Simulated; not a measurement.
Theory: DFT PBE, scalar-relativistic, plane waves, PAW. Cutoff 420 eV, Γ-centred meshes of about 0.25 Å⁻¹ or finer for metals and 0.3 Å⁻¹ for insulators (2π included), Gaussian smearing. No spin polarisation.

These are static total energies at zero pressure.

Two forms of Zn3O were relaxed alike.

A.

```
CELL_PARAMETERS angstrom
2.99934 0.00000 0.00000
-1.49967 2.59750 0.00000
0.00000 0.00000 6.76853
ATOMIC_POSITIONS crystal
Zn 0.33333 0.66667 0.19600
Zn 0.66667 0.33333 0.80400
Zn 0.00000 0.00000 0.50000
O 0.00000 0.00000 0.00000
```

B.

```
CELL_PARAMETERS angstrom
2.56203 1.47919 4.65578
-2.56203 1.47919 4.65578
0.00000 -2.95838 4.65578
ATOMIC_POSITIONS crystal
Zn 0.60165 0.89675 0.27762
Zn 0.89675 0.27762 0.60165
Zn 0.27762 0.60165 0.89675
Zn 0.39835 0.10325 0.72238
Zn 0.10325 0.72238 0.39835
Zn 0.72238 0.39835 0.10325
O 0.17391 0.17391 0.17391
O 0.82609 0.82609 0.82609
```

Task: Which would you expect to be lower, and how large is the difference?

Result: A is lower, by 37 meV/atom. A has space group P-3m1 (No. 164), 13.2 Å³/atom and no gap on its mesh; B has space group R-3 (No. 148), 13.2 Å³/atom and no gap. In A, Zn on a site of symmetry 3m has 3 O at 2.18 Å and 3 Zn at 2.69 Å; Zn on a site of symmetry -3m has 6 Zn at 2.69 Å, 6 Zn at 3.00 Å and 2 O at 3.38 Å; around O lie 6 Zn at 2.18 Å, 6 O at 3.00 Å and 2 Zn at 3.38 Å. In B, Zn is surrounded by 2 O at 2.16–2.22 Å and 5 Zn at 2.68–2.75 Å; O has 6 Zn at 2.16–2.22 Å. Both come from trial cells of a structure search, whose lowest cell (P3m1, 14.3 Å³/atom) lies 68 meV/atom below the lower of the two.

Trial moments fell under 0.15 μB along the way in P-3m1 and R-3; another start might hold them. Cells relaxed within their symmetry can be saddle points. Some structure types and database cells were kept out of the candidates from the start, so a known form may be missing.

Wall-clock times with 4 to 8 atoms in the input, where recorded: PBE single point (4 runs), 12 to 89 s each; PBE cell relaxation (3 runs), 58 s to 3.5 min each. They ran on one thread of Intel Xeon at 2.5 GHz (Skylake/Cascade Lake). Launch command: `dft run input.yaml --threads 1 --pin off --max-ram 2560MiB --backend cpu --events-out ev --progress --plain --runs-dir out`. Each time covers all that its run computed. The hosts were shared, so the times are rough. The program was a development build.
